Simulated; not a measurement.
**Energy ranking of GeSb3Te structures**

Method: DFT PBE, scalar-relativistic, plane waves, PAW. Settings: cutoff 420 eV, Γ-centred meshes spaced at most about 0.3 Å⁻¹, and about 0.25 Å⁻¹ or finer for metals (2π included), Gaussian smearing. No spin polarisation.

Energies over the elements count from the elements' standard structures at the same level, with no fitted energy shifts.

All energies are static (0 K, no zero-point motion). Larger cells and other orderings weren't all tried, so the list isn't exhaustive. No dispersion correction is applied, so the spacing and binding between layers, chains or molecules are poorly described (P4mm), and this can change margins and order among such cells. These runs have no spin–orbit coupling, which can matter for Sb and Te. The reference form of Te is held partly by dispersion forces, which this level lacks.

Invented guesses were relaxed alike, and ends that match in structure were merged. ΔE counts from the first row. Coordination counts all near atoms (for each partner element, those within 1.25 times its shortest distance or 1.15 times the sum of covalent radii, where it is the nearest in units of that sum or under 1.3; a plus sign parts groups by distance over the sum of covalent radii; the shortest distance is added where it exceeds 1.18 times the sum of covalent radii; a slash parts the counts of unlike sites). The ends were matched against large subsets of the Crystallography Open Database and the Materials Project, so a missing match doesn't prove that a structure is unreported.

| # | reached from | type and space group | atoms | Å³/atom | coordination | ΔE (meV/atom) | gap on mesh (eV) | in databases |
| --- | --- | --- | --- | --- | --- | --- | --- | --- |
| 1 | NdBPt3 type (P4mm) | P4mm (No. 99) | 5 | 29.6 | Ge 5, Sb 5/6+2, Te 4 | 0 | 0.00 | no match |
| 2 | random cell | R-3m (No. 166) | 5 | 32.3 | Ge 6, Sb 8, Te 6 | 121 | 0.00 | no match |
| 3 | TlTcO3 type (Pm-3m) | antiperovskite, Pm-3m (No. 221) | 5 | 30.8 | Ge 6, Sb 2, Te 12 from 3.8 Å | 418 | 0.00 | no match |
| 4 | RbGeI3 type (Pm-3m) | antiperovskite, Pm-3m (No. 221) | 5 | 36.9 | Ge 12 from 4.0 Å, Sb 2, Te 6 | 814 | 0.00 | no match |

The lowest: Space group P4mm (No. 99), tetragonal, a = 4.333 Å, c = 7.894 Å. Around Ge lie 5 Sb at 2.95–2.96 Å and 4 Te at 3.71 Å; Sb on a site of symmetry 4mm is surrounded by 1 Ge at 2.96 Å, 4 Te at 3.18 Å and 4 Sb at 3.65 Å; Sb on a site of symmetry 2mm is surrounded by 2 Ge at 2.95 Å, 4 Sb at 3.06 Å and 2 Sb at 3.65 Å; Te is surrounded by 4 Sb at 3.18 Å and 4 Ge at 3.71 Å. Its energy over the elements is +0.20 eV/atom. A positive value: parting into the elements would lower its energy. An observed structure of this formula, if there is one, may be missing.

Space group P4mm (No. 99). a = 4.333 Å, b = 4.333 Å, c = 7.894 Å, α = 90.00°, β = 90.00°, γ = 90.00°
```
atom  site  symmetry       x       y       z
  Ge    1b       4mm  0.5000  0.5000  0.7269
  Sb    1b       4mm  0.5000  0.5000  0.1013
  Sb    2c      2mm.  0.0000  0.5000  0.4736
  Te    1a       4mm  0.0000  0.0000  0.9925
```

The second: Space group R-3m (No. 166), trigonal, a = 6.508 Å, c = 13.197 Å. Around Ge lie 6 Sb at 2.89 Å; around Sb lie 2 Ge at 2.89 Å, 4 Sb at 3.25 Å and 2 Te at 3.25 Å; Te is surrounded by 6 Sb at 3.25 Å. Counting all near atoms, the first has Ge 5, Sb 5/6+2, Te 4 and the second has Ge 6, Sb 8, Te 6. Cells relaxed within their symmetry can be saddle points. Some structure types and database cells were kept out of the candidates from the start, so a known form may be missing.
